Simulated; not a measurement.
**KCrF3: relaxation**

Launch command:

```bash
dft run input.yaml --threads 2 --pin off --max-ram 4096MiB --backend cpu --events-out ev --progress --plain --runs-dir out
```

The input file (plane waves):

```yaml
crystal:
  lattice:
    - [5.913473, 0.0, 0.0]
    - [2.772737, 5.201648, 0.0]
    - [0.0, 0.0, 14.759233]
  atoms:
    - { symbol: F, position: [0.951539, 0.893047, 0.270896], spin: 0.0 }
    - { symbol: F, position: [0.642315, 0.628789, 0.130064], spin: 0.0 }
    - { symbol: F, position: [0.148887, 0.092415, 0.131423], spin: 0.0 }
    - { symbol: F, position: [0.407046, 0.473954, 0.263529], spin: 0.0 }
    - { symbol: F, position: [0.410384, 0.943387, 0.279045], spin: 0.0 }
    - { symbol: F, position: [0.14377, 0.600912, 0.10134], spin: 0.0 }
    - { symbol: Cr, position: [0.956664, 0.475969, 0.026762], spin: 3.0 }
    - { symbol: K, position: [0.61345, 0.126099, 0.111421], spin: 0.0 }
    - { symbol: K, position: [0.959133, 0.465528, 0.28143], spin: 0.0 }
    - { symbol: Cr, position: [0.298331, 0.782455, 0.201118], spin: 3.0 }
kpoints:
  mp_grid: { grid: [4, 4, 1], shift: [0.5, 0.0, 0.0] }
magnetization:
  spin_polarized: true
scf:
  occupations: { method: gaussian, width: 0.0488 }
  lower_state_search: "off"
hamiltonian:
  pseudopotentials: { kind: paw }
  xc: pbe
basis:
  ecutwfc: 420
  fft_grid_basis: typed
relax:
  max_steps: 80
output:
  forces: true
  stress: true
  eigenvalues: true
  bader: false
  populations: true
  elf: true
  write_potential: true
  volumetric_format: npy
  dos:
    e_range: [-12, 8]
    de: 0.05
    projected: { site_lists: { Cr: [Cr], F: [F], K: [K] } }
    method: { smearing: { sigma: 0.1, scheme: gaussian } }
  write_density: true
checkpoint:
  read: saved_state
```

Origin of the cell: a slab in vacuum, so it need not be a known compound.

The saved state is a converged single point of the same cell, with its larger moments on Cr7 up, Cr10 up.

Steps:

```csv
step,ΔF (meV/atom),max force component (eV/Å),SCF iterations,step was
1,0.0,1.830,17,accepted
2,-56.4,1.362,7,accepted
3,-94.7,0.599,8,accepted
4,-103.5,0.342,7,accepted
5,-109.5,0.193,8,accepted
6,-115.1,0.177,8,accepted
7,-119.8,0.285,9,accepted
8,-121.7,0.110,6,accepted
9,-122.7,0.128,11,accepted
10,-123.8,0.091,9,accepted
11,-124.6,0.104,8,accepted
12,-125.2,0.145,7,accepted
13,-124.2,0.214,8,rejected
14,-125.6,0.036,10,accepted
15,-125.6,0.049,9,accepted
16,-125.6,0.013,7,accepted
17,-125.6,0.002,6,accepted
```

Step 1, with forces in eV/Å:

```xyz
10
Lattice="5.913 0.000 0.000 2.773 5.202 0.000 0.000 0.000 14.759" Properties=species:S:1:pos:R:3:forces:R:3 pbc="T T T" step=1
F     8.103    4.645    3.998    1.450    0.004   -1.241
F     5.542    3.271    1.920   -0.438    0.087   -0.356
F     1.137    0.481    1.940   -0.115    0.638   -0.916
F     3.721    2.465    3.889    0.413   -0.172   -0.284
F     5.043    4.907    4.118    0.262    0.005    0.178
F     2.516    3.126    1.496    0.326    0.113   -0.260
Cr    6.977    2.476    0.395    0.057    0.042    0.898
K     3.977    0.656    1.644    0.011   -0.071    0.941
K     6.963    2.422    4.154   -0.136   -0.253    0.229
Cr    3.934    4.070    2.968   -1.830   -0.394    0.811
```

Step 2, with forces in eV/Å:

```xyz
10
Lattice="5.913 0.000 0.000 2.773 5.202 0.000 0.000 0.000 14.759" Properties=species:S:1:pos:R:3:forces:R:3 pbc="T T T" step=2
F     8.154    4.678    3.900    0.975   -0.109   -0.752
F     5.472    3.285    1.881   -0.193    0.015   -0.208
F     1.111    0.482    1.871   -0.089    0.535   -0.526
F     3.765    2.446    3.848    0.179   -0.189    0.036
F     5.045    4.891    4.102    0.318    0.131    0.269
F     2.564    3.143    1.467    0.427    0.158    0.029
Cr    6.972    2.477    0.466   -0.149   -0.023    0.635
K     3.976    0.639    1.842   -0.006   -0.051    0.605
K     6.955    2.399    4.187   -0.100   -0.147    0.098
Cr    3.898    4.079    2.958   -1.362   -0.318   -0.190
```

Step 4, with forces in eV/Å:

```xyz
10
Lattice="5.913 0.000 0.000 2.773 5.202 0.000 0.000 0.000 14.759" Properties=species:S:1:pos:R:3:forces:R:3 pbc="T T T" step=4
F     8.239    4.653    3.723   -0.257    0.134    0.128
F     5.450    3.280    1.831   -0.025    0.057   -0.034
F     1.036    0.539    1.737    0.059    0.061   -0.038
F     3.826    2.462    3.848    0.089    0.041    0.179
F     5.028    4.918    4.045    0.074    0.095    0.028
F     2.767    3.139    1.413    0.208   -0.005   -0.072
Cr    6.974    2.448    0.691   -0.146    0.134    0.175
K     3.842    0.672    2.113    0.151   -0.180   -0.040
K     6.877    2.336    4.279   -0.022   -0.027    0.013
Cr    3.873    4.072    2.843   -0.130   -0.309   -0.342
```

Step 5, with forces in eV/Å:

```xyz
10
Lattice="5.913 0.000 0.000 2.773 5.202 0.000 0.000 0.000 14.759" Properties=species:S:1:pos:R:3:forces:R:3 pbc="T T T" step=5
F     8.200    4.627    3.714   -0.022   -0.047   -0.016
F     5.442    3.317    1.830    0.039    0.039   -0.031
F     1.019    0.550    1.703    0.002   -0.117    0.054
F     3.873    2.470    3.870    0.048    0.095    0.016
F     5.000    4.961    4.003   -0.086    0.019   -0.013
F     2.859    3.099    1.359   -0.047   -0.139   -0.147
Cr    6.958    2.484    0.777    0.043    0.193    0.057
K     3.872    0.645    2.135    0.048   -0.058   -0.086
K     6.834    2.308    4.324   -0.005   -0.029    0.011
Cr    3.853    4.057    2.807   -0.020    0.043    0.154
```

Step 6, with forces in eV/Å:

```xyz
10
Lattice="5.913 0.000 0.000 2.773 5.202 0.000 0.000 0.000 14.759" Properties=species:S:1:pos:R:3:forces:R:3 pbc="T T T" step=6
F     8.144    4.523    3.690    0.031   -0.115   -0.049
F     5.461    3.410    1.800   -0.069    0.091    0.077
F     0.936    0.531    1.672   -0.043   -0.069    0.074
F     3.977    2.493    3.883    0.072   -0.007   -0.028
F     4.918    5.043    3.973   -0.061    0.047    0.034
F     2.954    3.013    1.314   -0.015   -0.148   -0.102
Cr    6.991    2.559    0.870    0.112    0.041   -0.045
K     3.893    0.640    2.139    0.017   -0.008   -0.084
K     6.799    2.257    4.402   -0.013   -0.010   -0.034
Cr    3.840    4.050    2.781   -0.030    0.177    0.156
```

Step 7, with forces in eV/Å:

```xyz
10
Lattice="5.913 0.000 0.000 2.773 5.202 0.000 0.000 0.000 14.759" Properties=species:S:1:pos:R:3:forces:R:3 pbc="T T T" step=7
F     8.062    4.349    3.657    0.242   -0.135   -0.164
F     5.489    3.557    1.781   -0.049    0.096    0.011
F     0.787    0.528    1.683   -0.013   -0.036    0.040
F     4.147    2.507    3.870   -0.030    0.141   -0.152
F     4.800    5.165    3.970   -0.077   -0.167   -0.101
F     3.088    2.885    1.266   -0.285    0.085    0.024
Cr    7.050    2.649    0.978    0.213   -0.078    0.017
K     3.917    0.626    2.125    0.076    0.061    0.050
K     6.741    2.195    4.427   -0.048    0.066    0.066
Cr    3.830    4.058    2.767   -0.030   -0.033    0.209
```

Step 9, with forces in eV/Å:

```xyz
10
Lattice="5.913 0.000 0.000 2.773 5.202 0.000 0.000 0.000 14.759" Properties=species:S:1:pos:R:3:forces:R:3 pbc="T T T" step=9
F     8.066    4.205    3.611   -0.087    0.032    0.077
F     5.458    3.714    1.648   -0.052   -0.006   -0.050
F     0.702    0.520    1.692   -0.017    0.003   -0.002
F     4.271    2.520    3.803    0.043   -0.081    0.035
F     4.778    5.167    3.951   -0.001    0.043    0.010
F     3.047    2.885    1.276    0.097   -0.010    0.032
Cr    7.023    2.602    1.146   -0.061    0.081   -0.128
K     3.989    0.651    2.112   -0.026   -0.024    0.046
K     6.740    2.200    4.552    0.008   -0.009    0.046
Cr    3.838    4.055    2.733    0.096   -0.030   -0.066
```

Step 10, with forces in eV/Å:

```xyz
10
Lattice="5.913 0.000 0.000 2.773 5.202 0.000 0.000 0.000 14.759" Properties=species:S:1:pos:R:3:forces:R:3 pbc="T T T" step=10
F     8.078    4.200    3.642   -0.013    0.038    0.028
F     5.439    3.716    1.615    0.032   -0.028   -0.048
F     0.686    0.527    1.699    0.019   -0.006    0.021
F     4.297    2.515    3.800    0.023    0.022    0.008
F     4.784    5.170    3.953    0.001    0.016   -0.008
F     3.037    2.876    1.290    0.028   -0.003    0.042
Cr    7.013    2.614    1.069   -0.088    0.054    0.017
K     3.977    0.638    2.139    0.001   -0.006    0.039
K     6.760    2.204    4.577   -0.008   -0.021   -0.009
Cr    3.841    4.057    2.738    0.006   -0.066   -0.091
```

Step 11, with forces in eV/Å:

```xyz
10
Lattice="5.913 0.000 0.000 2.773 5.202 0.000 0.000 0.000 14.759" Properties=species:S:1:pos:R:3:forces:R:3 pbc="T T T" step=11
F     8.122    4.197    3.704    0.003    0.022    0.004
F     5.363    3.756    1.478    0.005    0.061    0.011
F     0.665    0.518    1.685   -0.036   -0.005    0.050
F     4.374    2.543    3.783    0.032    0.010    0.018
F     4.822    5.180    3.897   -0.034   -0.001    0.007
F     2.988    2.807    1.357    0.093    0.062    0.041
Cr    6.966    2.667    1.096   -0.104   -0.062   -0.003
K     3.986    0.632    2.215   -0.008   -0.102   -0.064
K     6.785    2.163    4.595    0.029    0.006   -0.008
Cr    3.841    4.056    2.713    0.022    0.007   -0.059
```

Step 12, with forces in eV/Å:

```xyz
10
Lattice="5.913 0.000 0.000 2.773 5.202 0.000 0.000 0.000 14.759" Properties=species:S:1:pos:R:3:forces:R:3 pbc="T T T" step=12
F     8.139    4.178    3.720    0.025    0.010    0.003
F     5.335    3.807    1.411    0.038   -0.046    0.030
F     0.621    0.522    1.703    0.025    0.004   -0.005
F     4.439    2.546    3.756   -0.001    0.034   -0.048
F     4.824    5.188    3.882   -0.021   -0.006   -0.003
F     2.968    2.794    1.378    0.078    0.044    0.059
Cr    6.935    2.662    1.134   -0.145   -0.011   -0.012
K     3.986    0.605    2.211   -0.013    0.010   -0.011
K     6.820    2.161    4.627    0.004   -0.009   -0.011
Cr    3.845    4.056    2.701    0.009   -0.029   -0.004
```

Step 15, with forces in eV/Å:

```xyz
10
Lattice="5.913 0.000 0.000 2.773 5.202 0.000 0.000 0.000 14.759" Properties=species:S:1:pos:R:3:forces:R:3 pbc="T T T" step=15
F     8.164    4.212    3.754   -0.009    0.000    0.015
F     5.323    3.802    1.401   -0.001   -0.004    0.007
F     0.625    0.516    1.687    0.000   -0.005    0.005
F     4.458    2.547    3.741    0.011   -0.008    0.017
F     4.841    5.196    3.868    0.000    0.007    0.017
F     2.932    2.801    1.423    0.005    0.000    0.007
Cr    6.889    2.619    1.123   -0.011    0.006   -0.002
K     3.989    0.598    2.200   -0.002    0.005   -0.008
K     6.844    2.168    4.619   -0.001   -0.002   -0.009
Cr    3.847    4.058    2.708    0.007    0.001   -0.049
```

Step 17, with forces in eV/Å:

```xyz
10
Lattice="5.913 0.000 0.000 2.773 5.202 0.000 0.000 0.000 14.759" Properties=species:S:1:pos:R:3:forces:R:3 pbc="T T T" step=17
F     8.166    4.213    3.757   -0.001    0.000    0.001
F     5.322    3.803    1.399    0.001   -0.002   -0.001
F     0.624    0.515    1.688    0.000    0.001   -0.001
F     4.461    2.548    3.741    0.000   -0.002    0.001
F     4.842    5.195    3.869    0.001    0.002    0.000
F     2.930    2.801    1.426   -0.002   -0.001    0.000
Cr    6.886    2.619    1.121    0.000    0.002    0.001
K     3.988    0.599    2.200    0.000   -0.001   -0.001
K     6.846    2.167    4.614    0.000    0.000    0.001
Cr    3.847    4.058    2.707    0.000    0.000   -0.001
```

```
Free energy lowered by                                  : 125.6 meV/atom
Final pressure                                          : 0.56 GPa
Relaxation steps listed                                 : 17
Site moments at the end (small spheres, which read low) : Cr7 +3.3, Cr10 +2.5 μB
Total moment                                            : 8.00 μB
```

Caveats: no dipole correction across the slab; stress and pressure are means over slab and vacuum; the SCF threshold is looser than advised for a stress; the exchange-correlation potential is rough where the density is thin; the magnetic state was chosen at the start cell and may not be the lowest after relaxing.

Time: 8.5 min on 2 threads of Arm Neoverse V1, with other jobs on the host, peak memory 0.86 GiB, from a saved density.
